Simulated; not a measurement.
Input

```yaml
crystal:
  lattice:
    - [2.2594386333, 0.0, 0.0]
    - [-1.1297193167, 1.9567312547, 0.0]
    - [0.0, 0.0, 7.1656445175]
  atoms:
    - { symbol: Be, position: [1.0, 0.0, 0.0] }
    - { symbol: Be, position: [1.0, 0.0, 0.5] }
    - { symbol: Be, position: [0.3333333333, 0.6666666667, 0.25] }
    - { symbol: Be, position: [0.6666666667, 0.3333333333, 0.75] }
hamiltonian:
  xc: blyp
  pseudopotentials:
    kind: paw
    paw:
      Be: "pseudopotentials/Be.paw"
basis:
  ecutwfc: 420
  fft_grid_basis: typed
kpoints:
  mp_grid: { grid: [21, 21, 6], shift: [0, 0, 0] }
magnetization:
  spin_polarized: false
scf:
  occupations: { method: fermi_dirac, width: 0.1 }
```

Terminal output

```
Engine: dft, x86_64-unknown-linux-gnu
Pseudopotentials: kind: paw
Pseudopotential: Be, paw, valence charge 2, recommended cutoff 420 eV (normal) 
Functional definition: BLYP
  parameter beta = 0.0042
  parameter a = 0.04918
  parameter b = 0.132
  parameter c = 0.2533
  parameter d = 0.349
  exchange = b88_x(beta = beta)
  correlation = lyp_c(a = a, b = b, c = c, d = d)
Crystal: 4 atoms, lattice volume = 31.680 Å³
Basis set: ecut = 420 eV, 635 PW (Γ), exchange–correlation on 32×32×96 points (8 copies of the dense FFT grid, shifted against one another)
Bands: 8, of which v1, the nominal top of the filled ones, is band 4 counted from 1 (3 counted from 0)
Symmetry: 24 space group operations
Space group: P63/mmc (ITA 194), of the structure as read, at distance tolerance 3.2e-5 Å
k-points: 192 of 2646
Non-local potential: Be, projectors of the file, l = 0: 2, l = 1: 2, l = 2: 1
PAW form: soft (Blöchl's): semilocal exchange-correlation on the pseudo side does not see the compensation charge
PAW frozen core: Be, regenerated for the run's functional, and the local potential with it (the file was generated under x = pbe(κ = 0.804, μ = 0.2195149727645171), c = pbe(β = 0.06672455060314922))
PAW one-centre angular grid: Be, 110 points (default); XC on 64 Gauss nodes
Initial density: superposition of atomic densities (neutral atoms: chi_scale 0, normalization atom), corrected by the library's trained network
Initial wavefunctions: pseudopotential atomic-orbital guess
Functional: x = b88, c = lyp
SCF iter   1: F=—  HF=-371.374107 eV  |F-HF|=—  |Δ(HF+E_count)|=         —  Δρ=3.86e-3  dr2=4.13e-3  ethr=1.77e-3  ⟨swp⟩=5.3  Hψ=11369  notcnv=0
SCF iter   2: F=—  HF=-371.373723 eV  |F-HF|=—  |Δ(HF+E_count)|=   3.85e-4  Δρ=2.46e-3  dr2=1.66e-3  ethr=5.16e-5  ⟨swp⟩=1.0  Hψ=3072  notcnv=0
SCF iter   3: F=—  HF=-371.373739 eV  |F-HF|=—  |Δ(HF+E_count)|=   1.59e-5  Δρ=1.46e-4  dr2=8.37e-6  ethr=2.08e-5  ⟨swp⟩=1.6  Hψ=1898  notcnv=0
SCF iter   4: F=—  HF=-371.373786 eV  |F-HF|=—  |Δ(HF+E_count)|=   4.73e-5  Δρ=5.25e-5  dr2=2.16e-6  ethr=1.05e-7  ⟨swp⟩=2.2  Hψ=2289  notcnv=0
iter 5 did not close the SCF: its close was put off for the readings that it lacked (scf_convergence_deferred on its scf_iter line)
SCF iter   5: F=-371.373785 eV  HF=-371.373785 eV  |F-HF|=1.90e-8  |Δ(HF+E_count)|=   7.28e-7  Δρ=6.63e-6  dr2=5.86e-9  ethr=2.70e-8  ⟨swp⟩=2.0  Hψ=2116  notcnv=0
SCF iter   6: F=-371.373785 eV  HF=-371.373785 eV  |F-HF|=1.12e-9  |Δ(HF+E_count)|=   2.02e-8  Δρ=1.58e-6  dr2=3.08e-10  ethr=7.33e-11  ⟨swp⟩=1.0  Hψ=4630  notcnv=0
SCF 1 converged in 6 iterations: F = -371.373785 eV  dr2 = 3.08e-10
SCF converged after 6 iterations
Free energy (F): -371.373785 eV
Harris-Foulkes:  -371.373785 eV  (|F-HF|=1.12e-9)
Internal energy: -371.363249 eV  (E = F + TS)
E sigma→0 (E₀):  -371.368517 eV
Entropy (-TS):   -0.010536 eV (-2.634 meV/atom)
Fermi energy:    8.681725 eV
--- Per-component energies (eV) ---
  E_band       = 28.360885
  E_kinetic    = 84.740730
  E_local      = 9.923085  (includes V_loc(G=0)·N_el)
  E_nonlocal   = 18.797864
  E_hartree    = 0.140755
  E_xc         = -75.553213
  E_vxc        = -78.833731  (∫ρ·V_xc dr)
  E_paw        = -242.516915  (= ΣΔE_a)
  E_vpaw       = -6.548576  (= ΣTr[D̂ρ^β])
  E_aug_tail   = -0.000003  (compensation charges beyond the density's cutoff)
  E_ewald      = -166.895254
  E_core_change = -0.000300  (= ΣΔE_core)
  E_smearing   = -0.010536  (= −TS)
  E_closure    = 0.000000  (closes the sum)
  Σ components = -371.373785   (vs F -371.373785, Δ=0.00e0)
```

Run time: the run behind this (4 atoms in its input) took 1.6 s (wall time) on 2 threads (processor not recorded). The program was a development build.
